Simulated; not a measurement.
Eigenvalues along a path: AgPt

```xyz
2
Lattice="1.2784 0.7381 4.2552 -1.2784 0.7381 4.2552 0.0000 -1.4761 4.2552" Properties=species:S:1:pos:R:3 pbc="T T T"
Ag    0.0000    0.0000    0.0000
Pt    0.0000    0.0000    6.3829
```

The base volume is that of a database entry, with shape and atoms relaxed on PAW files at held volume, so it needn't be at zero pressure; the structure needn't be the stable phase, at rest or compressed.

All numbers are PBEsol results (scalar-relativistic) from the program, with a Γ-centred 15×15×15 k mesh, Fermi–Dirac smearing of 0.05 eV, no spin polarisation. Methods: LAPW: all electrons, basis error target 1 meV/atom.

This run: volume at 0.75 of the series' base cell.

Spin–orbit coupling is left out, which matters for the heavy atoms. The structure type is held throughout; the real material can change phase at far lower pressure.

Path points, in fractions of the reciprocal vectors: Γ (0.000, 0.000, 0.000), T (0.500, 0.500, 0.500), H2 (0.813, 0.187, 0.500), H0 (0.500, -0.187, 0.187), L (0.500, 0.000, 0.000), S0 (0.343, -0.343, 0.000), S2 (0.657, 0.000, 0.343), F (0.500, 0.000, 0.500). The distance column jumps between branches of the path. Levels in eV from the Fermi level; bands 26 to 39, counted from the lowest band of the run. The gap is zero, the pressure 103.7 GPa.

```
# k(1/Å) point b26 b27 b28 b29 b30 b31 b32 b33 b34 b35 b36 b37 b38 b39
0.000 Γ -11.89 -9.33 -6.31 -6.31 -5.95 -5.54 -5.54 -3.49 -3.49 -1.49 -0.70 -0.70 6.91 14.24
0.123 - -11.81 -9.31 -6.29 -6.29 -5.98 -5.51 -5.51 -3.52 -3.52 -1.81 -0.75 -0.75 7.30 14.31
0.246 - -11.60 -9.26 -6.26 -6.26 -6.07 -5.40 -5.40 -3.61 -3.61 -2.59 -0.90 -0.90 8.30 14.52
0.369 - -11.28 -9.20 -6.21 -6.21 -6.19 -5.24 -5.24 -3.76 -3.76 -3.56 -1.09 -1.09 9.62 14.85
0.492 - -10.90 -9.13 -6.29 -6.15 -6.15 -5.03 -5.03 -4.50 -3.94 -3.94 -1.29 -1.29 11.05 15.23
0.615 - -10.56 -9.09 -6.32 -6.11 -6.11 -5.23 -4.80 -4.80 -4.15 -4.15 -1.44 -1.44 12.40 15.52
0.738 T -10.41 -9.09 -6.29 -6.10 -6.10 -5.55 -4.66 -4.66 -4.28 -4.28 -1.50 -1.50 13.21 14.80
0.995 - -10.05 -8.80 -6.54 -6.45 -5.88 -5.80 -4.84 -4.38 -4.35 -3.80 -1.46 -1.30 13.59 14.88
1.252 - -9.17 -8.11 -7.14 -7.10 -6.12 -5.36 -5.15 -4.51 -3.35 -3.15 -1.29 -0.83 14.47 14.69
1.508 - -8.52 -7.80 -7.44 -7.40 -6.08 -5.76 -4.63 -3.89 -2.90 -1.59 -0.85 -0.21 13.19 14.49
1.765 - -8.54 -8.18 -7.49 -7.20 -5.75 -5.33 -4.65 -3.07 -2.59 -0.54 0.89 1.11 10.46 11.54
2.021 - -8.49 -8.24 -7.44 -7.18 -5.71 -4.68 -4.44 -3.36 -2.16 -0.53 3.01 4.17 7.57 9.02
2.278 H2 -8.15 -7.96 -7.22 -7.09 -6.06 -4.92 -4.00 -3.60 -2.31 -1.02 5.35 5.55 7.32 7.75
2.799 H0 -8.15 -7.96 -7.22 -7.09 -6.06 -4.92 -4.00 -3.60 -2.31 -1.02 5.35 5.55 7.32 7.75
2.952 - -7.82 -7.73 -7.03 -6.98 -6.49 -5.47 -3.88 -3.64 -2.32 -1.35 4.94 5.48 8.62 9.05
3.105 - -7.60 -7.46 -7.03 -6.86 -6.74 -6.19 -4.09 -3.23 -2.14 -1.70 4.60 4.95 9.92 9.99
3.258 - -7.73 -7.44 -7.38 -7.03 -6.39 -6.34 -4.14 -2.92 -2.10 -1.64 4.27 4.37 9.65 9.70
3.411 - -8.15 -7.98 -7.53 -6.99 -6.02 -5.88 -4.15 -2.76 -2.49 -0.83 3.47 4.15 8.91 9.31
3.564 - -8.46 -8.43 -7.57 -6.97 -5.76 -5.32 -4.29 -2.76 -2.67 0.10 2.59 3.96 8.33 9.14
3.717 L -8.59 -8.57 -7.58 -6.97 -5.66 -4.92 -4.54 -2.85 -2.65 0.73 1.98 3.88 8.13 9.09
3.957 - -8.58 -8.47 -7.49 -6.82 -5.83 -4.93 -4.76 -3.28 -2.36 -0.09 0.25 5.79 6.90 11.21
4.197 - -8.73 -8.22 -7.28 -6.65 -5.98 -5.16 -4.96 -4.00 -2.31 -1.98 -0.86 4.91 9.09 10.88
4.437 - -9.57 -8.03 -6.93 -6.79 -5.81 -5.11 -4.87 -4.76 -3.74 -2.09 -1.53 4.05 7.88 13.56
4.677 - -10.71 -8.48 -6.77 -6.35 -5.65 -5.49 -5.15 -4.50 -3.69 -2.96 -1.12 2.68 7.02 15.63
4.917 - -11.57 -9.09 -6.45 -6.13 -5.86 -5.73 -5.42 -3.78 -3.38 -2.69 -0.82 0.81 6.89 14.81
5.157 Γ -11.89 -9.33 -6.31 -6.31 -5.95 -5.54 -5.54 -3.49 -3.49 -1.49 -0.70 -0.70 6.91 14.24
5.438 - -11.46 -9.00 -6.51 -6.06 -5.85 -5.78 -5.38 -3.89 -3.34 -2.89 -0.81 1.20 6.81 15.01
5.719 - -10.31 -8.19 -7.03 -6.49 -5.43 -5.33 -5.06 -4.99 -3.81 -2.56 -1.12 3.68 6.62 15.92
6.001 - -8.83 -7.64 -7.29 -6.98 -5.93 -5.58 -4.58 -4.34 -4.14 -1.58 -0.66 6.23 6.77 13.69
6.282 - -7.99 -7.60 -7.12 -6.71 -6.30 -6.12 -4.50 -3.76 -3.46 -1.44 1.52 7.98 8.35 10.24
6.563 - -7.91 -7.51 -6.88 -6.78 -6.49 -5.98 -4.21 -3.58 -2.78 -1.20 3.45 7.80 7.83 10.35
6.844 S0 -8.19 -7.49 -7.41 -7.13 -6.19 -4.98 -4.02 -3.47 -2.42 -1.13 5.33 5.45 7.34 9.05
7.344 S2 -8.19 -7.49 -7.41 -7.13 -6.19 -4.98 -4.02 -3.47 -2.42 -1.13 5.33 5.45 7.34 9.05
7.472 - -8.52 -7.92 -7.60 -7.09 -5.72 -4.52 -4.32 -3.02 -2.34 -0.94 4.29 6.09 7.60 7.77
7.601 - -8.82 -8.35 -8.10 -6.75 -5.16 -5.05 -3.55 -2.53 -2.25 -0.74 3.15 6.18 6.63 8.59
7.729 - -9.10 -8.75 -8.54 -6.42 -5.50 -4.52 -2.69 -2.16 -2.05 -0.56 2.06 4.80 6.99 9.61
7.857 - -9.36 -9.05 -8.86 -6.15 -5.83 -3.83 -2.09 -1.80 -1.63 -0.44 1.11 3.48 7.23 10.54
7.985 - -9.57 -9.24 -9.03 -6.02 -5.97 -3.18 -2.05 -1.35 -1.08 -0.36 0.56 2.27 7.37 11.09
8.114 F -9.65 -9.31 -9.09 -6.09 -5.91 -2.86 -2.04 -1.26 -0.93 -0.33 0.76 1.49 7.42 11.25
```

The run behind this (2 atoms in its input) needed 5 min of wall time on one thread of Intel Xeon Platinum 8175M (Skylake/Cascade Lake), with a peak memory of 1.5 GiB. The command was `dft run input.yaml --threads 1 --pin off --max-ram 2048MiB --backend cpu --events-out ev --progress --plain --runs-dir out`. The host was shared, so the time is rough. The program was a development build.
